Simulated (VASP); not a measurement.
**VASP 6.6.1, PBE single-point calculation, CdTe (strained wurtzite)**

INCAR

```
IBRION = -1
NSW = 0
NBANDS = 26
ISMEAR = -1
LWAVE = .FALSE.
LREAL = .FALSE.
EDIFF = 1E-7
ENCUT = 520
GGA = PE
LASPH = .TRUE.
NELM = 120
ISIF = 2
SIGMA = 0.02
LCHARG = .FALSE.
PREC = Accurate
```

KPOINTS

```
KPOINTS created by Atomic Simulation Environment
0
Gamma
6 6 4
0 0 0
```

KPOINTS_OPT

```
special points
6
Reciprocal
0.0000000000 0.0000000000 0.0000000000 1
0.5000000000 0.0000000000 0.0000000000 1
0.3333333333 0.3333333333 0.0000000000 1
0.0000000000 0.0000000000 0.5000000000 1
0.5000000000 0.0000000000 0.5000000000 1
0.3333333333 0.3333333333 0.5000000000 1
```

POSCAR

```
Cd Te
 1.0000000000000000
     4.7267905562860406    0.0000000000288674    0.0000000000000000
    -2.3633952781680203    4.0935207000976561    0.0000000000000000
     0.0000000000000000    0.0000000000000000    7.4773273238000000
 Cd  Te
   2   2
Cartesian
 -0.0000000000166665  2.7290138000747262 -0.0242947936758951
  2.3633952781346865  1.3645069000517966  3.7143688682241045
 -0.0000000000166665  2.7290138000747262  2.8282925401008954
  2.3633952781346865  1.3645069000517966  6.5669562020008945
```

VASP ran with the recommended PBE PAW datasets (36 valence electrons in the cell).

Command

```
mpirun -np 1 vasp_std
```

From OUTCAR

```
k-points           NKPTS =     21   k-points in BZ     NKDIM =     21   number of bands    NBANDS=     26

   NELECT =      36.0000    total number of electrons

   dimension x,y,z NGX =    36 NGY =   36 NGZ =   56
   dimension x,y,z NGXF=    72 NGYF=   72 NGZF=  112

  energy-cutoff  :      520.00
  volume of cell :      144.68
      direct lattice vectors                 reciprocal lattice vectors
     4.726790556  0.000000000  0.000000000     0.211560040  0.122144246  0.000000000
    -2.363395278  4.093520700  0.000000000    -0.000000000  0.244288492  0.000000000
     0.000000000  0.000000000  7.477327324     0.000000000  0.000000000  0.133737625

 k-points in reciprocal lattice and weights: KPOINTS created by Atomic Simulation Env
   0.00000000  0.00000000  0.00000000       0.007
   0.16666667  0.00000000  0.00000000       0.042
   0.33333333  0.00000000  0.00000000       0.042
   0.50000000  0.00000000  0.00000000       0.021
   0.16666667  0.16666667  0.00000000       0.042
   0.33333333  0.16666667  0.00000000       0.083
   0.33333333  0.33333333  0.00000000       0.014
   0.00000000  0.00000000  0.25000000       0.014
   ...

 E-fermi :   2.1619

 k-point     1 :       0.0000    0.0000    0.0000
  band No.  band energies     occupation
      1      -9.0292      2.00000
      2      -8.6670      2.00000
      3      -6.2763      2.00000
      4      -6.2751      2.00000
      5      -6.2751      2.00000
      6      -6.2365      2.00000
      7      -6.2365      2.00000
      8      -6.0819      2.00000
      9      -6.0819      2.00000
     10      -6.0499      2.00000
     11      -6.0499      2.00000
     12      -5.7169      2.00000
     13      -2.2066      2.00000
     14       1.0187      2.00000
     15       1.0187      2.00000
     16       1.7831      2.00000
     17       1.7831      2.00000
     18       1.8659      2.00000
     19       2.4575      0.00000
     20       3.1631      0.00000
     21       6.2889      0.00000
     22       6.2889      0.00000
     23       6.8609      0.00000
     24       7.4556      0.00000
     25       7.4556      0.00000
     26       9.0496      0.00000

 k-point     2 :       0.1667    0.0000    0.0000
  band No.  band energies     occupation
      1      -8.9536      2.00000
      2      -8.6376      2.00000
      3      -6.2641      2.00000
      4      -6.2595      2.00000
      5      -6.2205      2.00000
      6      -6.2159      2.00000
      7      -6.2097      2.00000
      8      -6.0886      2.00000
      9      -6.0822      2.00000
     10      -6.0594      2.00000
     11      -6.0469      2.00000
     12      -5.6752      2.00000
     13      -2.1053      2.00000
     14       0.0478      2.00000
     15       0.4060      2.00000
     16       0.7300      2.00000
     17       1.6060      2.00000
     18       1.6425      2.00000
     19       3.6685      0.00000
     20       4.0667      0.00000
     21       5.9978      0.00000
     22       6.6446      0.00000
     23       6.9267      0.00000
     24       7.4854      0.00000
     25       8.0918      0.00000
     26       8.3712      0.00000

 k-point     3 :       0.3333    0.0000    0.0000
  band No.  band energies     occupation
      1      -8.7904      2.00000
      2      -8.5904      2.00000
      3      -6.2399      2.00000
      4      -6.2330      2.00000
      5      -6.1757      2.00000
      6      -6.1750      2.00000
      7      -6.1098      2.00000
      8      -6.0844      2.00000
      9      -6.0746      2.00000
     10      -6.0412      2.00000
     11      -5.9977      2.00000
     12      -5.5979      2.00000
     13      -2.0825      2.00000
     14      -1.0684      2.00000
     15      -0.6557      2.00000
     16       0.2671      2.00000
     17       1.0481      2.00000
     18       1.2623      2.00000
     19       4.2244      0.00000
     20       4.4299      0.00000
     21       6.2743      0.00000
     22       6.9656      0.00000
     23       7.0311      0.00000
     24       8.3584      0.00000
     25       8.7499      0.00000
     26       8.8105      0.00000

 k-point     4 :       0.5000    0.0000    0.0000
  band No.  band energies     occupation
      1      -8.6943      2.00000
      2      -8.5820      2.00000
      3      -6.2302      2.00000
      4      -6.2229      2.00000
      5      -6.1566      2.00000
      6      -6.1504      2.00000
      7      -6.1186      2.00000
      8      -6.0877      2.00000
      9      -6.0659      2.00000
     10      -6.0377      2.00000
     11      -5.7898      2.00000
     12      -5.6237      2.00000
     13      -2.2258      2.00000
     14      -1.6907      2.00000
     15      -0.5918      2.00000
     16       0.0695      2.00000
     17       0.6030      2.00000
     18       1.1021      2.00000
     19       4.1673      0.00000
     20       4.4796      0.00000
     21       6.0918      0.00000
     22       7.0572      0.00000
     23       7.5287      0.00000
     24       8.2017      0.00000
     25       9.1999      0.00000
     26      10.2031      0.00000

 k-point     5 :       0.1667    0.1667    0.0000
  band No.  band energies     occupation
      1      -8.8335      2.00000
      2      -8.6001      2.00000
      3      -6.2417      2.00000
      4      -6.2411      2.00000
      5      -6.1910      2.00000
      6      -6.1866      2.00000
      7      -6.1000      2.00000
      8      -6.0848      2.00000
      9      -6.0824      2.00000
     10      -6.0686      2.00000
     11      -6.0323      2.00000
     12      -5.6106      2.00000
     13      -2.0289      2.00000
     14      -0.6833      2.00000
     15      -0.4983      2.00000
     16       0.1693      2.00000
     17       1.1365      2.00000
     18       1.2556      2.00000
     19       4.5259      0.00000
     20       4.8669      0.00000
     21       6.0588      0.00000
     22       6.4199      0.00000
     23       7.2603      0.00000
     24       7.3824      0.00000
     25       8.5678      0.00000
     26       8.9017      0.00000

 k-point     6 :       0.3333    0.1667    0.0000
  band No.  band energies     occupation
      1      -8.6952      2.00000
      2      -8.5824      2.00000
      3      -6.2296      2.00000
      4      -6.2170      2.00000
      5      -6.1658      2.00000
      6      -6.1572      2.00000
      7      -6.1030      2.00000
      8      -6.0838      2.00000
      9      -6.0733      2.00000
     10      -6.0461      2.00000
     11      -5.8237      2.00000
     12      -5.5853      2.00000
     13      -2.1141      2.00000
     14      -1.5608      2.00000
     15      -0.5916      2.00000
     16      -0.2649      2.00000
     17       0.6439      2.00000
     18       0.6938      2.00000
     19       5.0044      0.00000
     20       5.1481      0.00000
     21       5.8367      0.00000
     22       7.1476      0.00000
     23       7.2703      0.00000
     24       8.4591      0.00000
     25       8.7287      0.00000
     26       9.0285      0.00000

 k-point     7 :       0.3333    0.3333    0.0000
  band No.  band energies     occupation
      1      -8.6137      2.00000
      2      -8.6137      2.00000
      3      -6.2316      2.00000
      4      -6.1815      2.00000
      5      -6.1815      2.00000
      6      -6.1519      2.00000
      7      -6.0850      2.00000
      8      -6.0850      2.00000
      9      -6.0840      2.00000
     10      -6.0507      2.00000
     11      -5.6485      2.00000
     12      -5.6485      2.00000
     13      -1.8930      2.00000
     14      -1.8930      2.00000
     15      -0.9350      2.00000
     16       0.0959      2.00000
     17       0.0959      2.00000
     18       0.2711      2.00000
     19       5.4467      0.00000
     20       5.8171      0.00000
     21       5.8171      0.00000
     22       8.1661      0.00000
     23       8.1661      0.00000
     24       8.1907      0.00000
     25       8.2295      0.00000
     26       8.2295      0.00000

 k-point     8 :       0.0000    0.0000    0.2500
  band No.  band energies     occupation
      1      -8.9733      2.00000
      2      -8.7157      2.00000
      3      -6.2708      2.00000
      4      -6.2708      2.00000
      5      -6.2435      2.00000
      6      -6.2435      2.00000
      7      -6.2375      2.00000
      8      -6.0761      2.00000
      9      -6.0761      2.00000
     10      -6.0534      2.00000
     11      -6.0534      2.00000
     12      -5.8640      2.00000
     13      -1.7533      2.00000
     14       0.6895      2.00000
     15       1.1191      2.00000
     16       1.1191      2.00000
     17       1.6575      2.00000
     18       1.6575      2.00000
     19       3.3106      0.00000
     20       3.4150      0.00000
     21       6.3937      0.00000
     22       6.3937      0.00000
     23       6.5053      0.00000
     24       7.1858      0.00000
     25       7.1858      0.00000
     26       8.5293      0.00000

 ...

  Total       -0.2126393     -0.2126393      0.9958877      0.0000000      0.0000000      0.0000000
  in kB       -2.3547477     -2.3547477     11.0283672      0.0000000      0.0000000      0.0000000
  external PRESSURE =       2.1062906 kB  Pullay stress =       0.0000000 kB

 POSITION                                       TOTAL-FORCE (eV/Angst)
 -----------------------------------------------------------------------------------
     -0.00000      2.72901      7.45303         0.000000      0.000000     -0.001525
      2.36340      1.36451      3.71437        -0.000000     -0.000000     -0.001525
     -0.00000      2.72901      2.82829        -0.000000     -0.000000      0.001525
      2.36340      1.36451      6.56696        -0.000000     -0.000000      0.001525
 -----------------------------------------------------------------------------------
    total drift:                               -0.000000     -0.000000     -0.000254

  FREE ENERGIE OF THE ION-ELECTRON SYSTEM (eV)
  ---------------------------------------------------
  free  energy   TOTEN  =        -9.5901500965 eV

  energy  without entropy=       -9.5901500931  energy(sigma->0) =       -9.59015009
```

- gap between bands v and c: 0.59 eV
- least direct gap: 0.59 eV
- pressure: 0.2 GPa

Band v is the last that the valence electrons fill when counted band by band, and c is the next.

The run took about 75 s on one core of a shared host (Intel Xeon Platinum 8488C) and held 0.32 GiB at most.
